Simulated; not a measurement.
## TlGa: convergence with ecutfock ratio

Crystal: TlGa.

```
CELL_PARAMETERS angstrom
0.00000 3.02488 3.02488
3.02488 0.00000 3.02488
3.02488 3.02488 0.00000
ATOMIC_POSITIONS crystal
Tl 0.00000 0.00000 0.00000
Ga 0.50000 0.50000 0.50000
```

The cell was built by a generator and needn't be a form met in nature.

- Program: an electronic-structure code
- Task: convergence study
- Functional: PBE0
- Potentials or basis: built-in PAW
- Cutoff: 420 eV
- Density cutoff: 1680 eV
- k mesh: 4 × 4 × 4
- Occupations: methfessel-paxton, width 0.05 eV
- Spin: no spin polarisation

These are the settings of the first run; the series varies ecutfock ratio, with any setting tied to it.

Hardware: 2 threads of Intel(R) Xeon(R) Platinum 8259CL CPU @ 2.50GHz (Skylake/Cascade Lake), on a shared host.

Q: The values tried are 1, 2, 3, 4, loosest first. From which on does the energy stay within 1 meV/atom of the tightest run that finished?

A: From 2 on.

| ecutfock ratio | energy less the tightest run, at zero smearing (meV/atom) | SCF cycles | CPU time (s) | peak memory (GiB) |
| --- | --- | --- | --- | --- |
| 1 | 26.23 | 26 | 22 | 0.69 |
| 2 | 0.06 | 26 | 24 | 0.74 |
| 3 | 0.00 | 26 | 29 | 0.84 |
| 4 | 0.00 | 26 | 29 | 0.85 |

The tightest run that finished is the yardstick and may itself not be fully converged.

Caveat, for the tightest run too: the k mesh is coarse (spacing up to 0.45 Å⁻¹), so the values aren't converged, least of all with exact exchange. Spin-orbit coupling is left out, which matters for the levels of Tl.
